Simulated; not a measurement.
Computed with an electronic-structure code, DFT PBE, scalar-relativistic, plane waves, PAW. Cutoff 420 eV, Γ-centred meshes of about 0.25 Å⁻¹ or finer for metals and 0.3 Å⁻¹ for insulators (2π included), Gaussian smearing. No spin polarisation.

Relaxed structures of Al2W3, with energies over the first row. Coordination counts all near atoms (those within 1.25 times the shortest distance at each site; a plus sign parts nearer from farther groups; a slash parts the counts of unlike sites).

```tsv
#	form	sites	V (Å³/atom)	coordination	ΔE (meV/atom)
1	I4/mmm	Al 4e; W 2a, 4e	15.7	Al 8+6, W 14/8+6	0
2	I4/mmm	Al 4e; W 4e, 2a	15.6	Al 10+4, W 10+4	106
```

A further structure, relaxed alike:

```cif
data_structure
_symmetry_space_group_name_H-M 'R-3m:H'
_symmetry_Int_Tables_number 166
_cell_length_a 4.4617
_cell_length_b 4.4617
_cell_length_c 13.6838
_cell_angle_alpha 90.000
_cell_angle_beta 90.000
_cell_angle_gamma 120.000
_cell_volume 235.90
loop_
_atom_site_label
_atom_site_type_symbol
_atom_site_symmetry_multiplicity
_atom_site_Wyckoff_symbol
_atom_site_fract_x
_atom_site_fract_y
_atom_site_fract_z
_atom_site_occupancy
Al1 Al 6 c 0.66667 0.33333 0.93620 1
W1 W 6 c 0.33333 0.66667 0.85768 1
W2 W 3 a 0.00000 0.00000 0.00000 1
```

Q: Place it among the others.

A: It falls between rows 1 and 2, 36 meV/atom above row 1, with space group R-3m (No. 166) and 15.7 Å³/atom. Counting all near atoms, this cell has Al 8+6, W 8+6 and row 1 has Al 8+6, W 14/8+6. Around Al lie 7 W at 2.72–2.82 Å, 1 Al at 2.82 Å, 3 W at 3.11 Å and 3 Al at 3.11 Å; W on a site of symmetry 3m has 4 W at 2.61–2.66 Å, 4 Al at 2.79–2.82 Å, 3 Al at 3.11 Å and 3 W at 3.23 Å; W on a site of symmetry -3m has 2 W at 2.61 Å, 6 Al at 2.72 Å and 6 W at 3.23 Å.

These runs have no spin–orbit coupling, which can matter for W. With atoms moved at random, row 1 came back. Row 2 and the further cell had no clear such test and can be saddle points.

Wall times, where recorded: PBE cell relaxation (3 runs, 5 atoms), 99 s to 2.3 min each on one thread; PBE phonon run, 11 min on 3 threads. They ran on Intel Xeon Platinum 8259CL (Skylake/Cascade Lake). Launch command of the longest: `dft run input.yaml --threads 3 --pin off --max-ram 7680MiB --backend cpu --events-out ev --progress --plain --runs-dir out`. Each time covers all that its run computed. The hosts were shared with other jobs. The program was a development build.
